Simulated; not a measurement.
Method: DFT PBE, scalar-relativistic, plane waves, PAW. All cells share a 420 eV cutoff and Γ-centred k meshes spaced at most about 0.3 Å⁻¹ (about 0.25 or finer for metals, 2π included). Collinear spin in cells that started with moments and kept them past the coarse steps, no spin elsewhere.

Temperature and zero-point effects are left out. All come from trial cells, and lower structures may exist.

Question: These unrelaxed guesses for GdTa3O are each relaxed within their symmetry. Order them by the energy at which they end, lowest first.
A.

Space group Pm-3m (No. 221). a = 4.250 Å, b = 4.250 Å, c = 4.250 Å, α = 90.00°, β = 90.00°, γ = 90.00°
| atom | site | symmetry | x | y | z |
| --- | --- | --- | --- | --- | --- |
| Gd | 1a | m-3m | 0.0000 | 0.0000 | 0.0000 |
| Ta | 3c | 4/mm.m | 0.5000 | 0.5000 | 0.0000 |
| O | 1b | m-3m | 0.5000 | 0.5000 | 0.5000 |

B.

Space group P-6m2 (No. 187). a = 4.475 Å, b = 4.475 Å, c = 5.465 Å, α = 90.00°, β = 90.00°, γ = 120.00°
| atom | site | symmetry | x | y | z |
| --- | --- | --- | --- | --- | --- |
| Gd | 1a | -6m2 | 0.0000 | 0.0000 | 0.0000 |
| Ta | 2i | 3m. | 0.6667 | 0.3333 | 0.2545 |
| Ta | 1b | -6m2 | 0.0000 | 0.0000 | 0.5000 |
| O | 1c | -6m2 | 0.3333 | 0.6667 | 0.0000 |

Answer: A (ends in Pm-3m, antiperovskite type, 0 meV/atom), B (ends in P-6m2, 291 meV/atom).

Spin–orbit coupling, which can matter for Ta, is left out. The 4f shell of Gd is treated without a Hubbard U, which places its levels poorly. The magnetic state reached may not be the lowest. Cells relaxed within their symmetry can be saddle points. Some structure types and database cells were kept out of the candidates from the start, so a known form may be missing.

Of two of the runs behind this (PBE cell relaxation; inputs of 5 atoms), the shorter took 64 s of wall time and the longer 3.4 min, on one thread of Intel Xeon Platinum 8259CL (Skylake/Cascade Lake). Launch command: `dft run input.yaml --threads 1 --pin off --max-ram 2560MiB --backend cpu --events-out ev --progress --plain --runs-dir out`. The hosts were shared with other jobs. The program was a development build.
